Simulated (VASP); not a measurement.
A run of VASP 6.6.1 is set up as follows.

Contents of INCAR:

```
SYSTEM = AlInAs2
  ALGO = Normal
  EDIFF = 1E-6
  EDIFFG = -0.005
  ENCUT = 600
  GGA = PE
  IBRION = 2
  ISIF = 3
  ISMEAR = -1
  LASPH = .TRUE.
  LCHARG = .FALSE.
  LREAL = .FALSE.
  LWAVE = .FALSE.
  NELM = 100
  NSW = 80
  PREC = Accurate
  SIGMA = 0.02
```

The input KPOINTS:

```
k-points
0
G
  6 6 4
  0 0 0
```

POSCAR

```
AlInAs2
1.0
    4.0193677189      0.0000000000      0.0000000000
    0.0000000000      4.0193677189      0.0000000000
    0.0000000000      0.0000000000      5.6842443403
Al As In
1 2 1
Direct
    0.0000000000      0.0000000000      0.0000000000
    0.0000000000      0.5000000000      0.2500000000
    0.5000000000      0.0000000000      0.7500000000
    0.5000000000      0.5000000000      0.5000000000
```

Potentials or basis: VASP PAW PBE potentials, release 64 (Al, As, In_d).

Command:

```bash
$ cat potpaw_PBE.64/Al/POTCAR potpaw_PBE.64/As/POTCAR potpaw_PBE.64/In_d/POTCAR > POTCAR
$ mpirun -np 1 vasp_std > vasp.out
```

Q: Estimate the band gap on the k mesh.

A: 0.48 eV, direct.

Q: What does it give for the relaxed volume?

A: 26.34 Å³/atom.

Q: Predict the relaxed cell.

A: a = 4.205 Å, b = 4.205 Å, c = 5.956 Å, α = 90.00°, β = 90.00°, γ = 90.00°.

Step by step:
```csv
step,energy change (eV),largest force (eV/Å),pressure (GPa),volume (Å³)
1,0.0000,1.9622,12.03,91.83
2,-0.4756,0.2191,-4.50,116.69
3,-0.6143,0.6362,-0.82,107.33
4,-0.6143,0.6547,-0.64,107.00
5,-0.6482,0.3566,-0.17,105.84
6,-0.6599,0.0404,0.40,104.66
7,-0.6607,0.0204,-0.15,105.65
8,-0.6609,0.0024,0.00,105.35
```

Caveat: spin-orbit coupling is left out, which moves the levels of the heavy elements. Expect the measured gap to be larger: semilocal functionals such as PBE lack the derivative discontinuity.

The PBE cell relaxation behind this (4 atoms in its input) took 2.5 min of wall time on one MPI rank of Intel Xeon 6975P-C (Granite Rapids). The host was shared, so the time is rough.
